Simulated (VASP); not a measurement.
Runs of VASP 6.6.1 on NaInTe. It takes space group P-6m2 (No. 187, hexagonal). Conventional cell: a = 4.753 Å, b = 4.753 Å, c = 4.962 Å, α = 90.00°, β = 90.00°, γ = 120.00°. Around Na (site symmetry -6m2) lie 3 In at 2.74 Å. Around In (site symmetry -6m2) lie 3 Na at 2.74 Å. Te (site symmetry -6m2) has 6 Na at 3.70 Å and 6 In at 3.70 Å as nearest neighbours. The cell was built by a generator and needn't be a form met in nature.

```csv
task,level,potentials or basis,spin,cell,k mesh,cutoff (eV),smearing,gap on the mesh (eV),pressure (GPa),relaxed volume (Å³/atom)
relaxation of cell and atoms,PBE,"VASP PAW PBE potentials, release 64 (Na_pv, In_d, Te)",off,relaxed,7 × 7 × 6,600,methfessel-paxton 0.1 eV,none,0.0,30.92
single point,PBE,"VASP PAW PBE potentials, release 64 (Na_pv, In_d, Te)",off,as given,7 × 7 × 6,520,fermi-dirac 0.05 eV,none,(a),-
atomic charges,BEEF-vdW,"VASP PAW PBE potentials, release 64 (Na_pv, In_d, Te)","SOC, no magnetisation",as given,5 × 5 × 5,520,gaussian 0.1 eV,-,1.1,-
relaxation of cell and atoms,r2SCAN,"VASP PAW PBE potentials, release 64 (Na_pv, In_d, Te)",off,relaxed,7 × 7 × 6,600,methfessel-paxton 0.1 eV,0.06,0.0,30.32
single point,MS2,"VASP PAW PBE potentials, release 54 (Na_pv, In_d, Te)",off,as given,7 × 7 × 6,520,tetrahedron,none,(b),-
```

**Question.** Estimate the missing entries.

**Answer.** (a) 0.1; (b) -1.2.

Caveats: the PAW data sets were made with another functional, which shifts forces and pressure a little (some runs); spin-orbit coupling is left out, which moves the levels of the heavy elements (some runs); an odd mesh through Γ misses points on the zone boundary, where band edges often lie (some runs); tetrahedron occupations give inexact forces and stress in metals (some runs).

A k mesh can miss the band edges, and rows without SOC leave out spin-orbit coupling on In, Te.

A gap of «none» marks a metal or a gap under the smearing width.

Time and hardware: 5 timed runs behind this (inputs of 3 atoms) took 33 s to 16 min of wall time each (median 2.9 min), on one MPI rank of Intel Xeon Platinum 8559C (Emerald Rapids). For example: PBE single point, 33 s; MS2 single point, 2.2 min; PBE cell relaxation, 2.9 min; r2SCAN cell relaxation, 16 min. Launch command of the longest: `mpirun -np 1 vasp_std > vasp.out`. This isn't a like-for-like benchmark. The hosts were shared with other jobs.
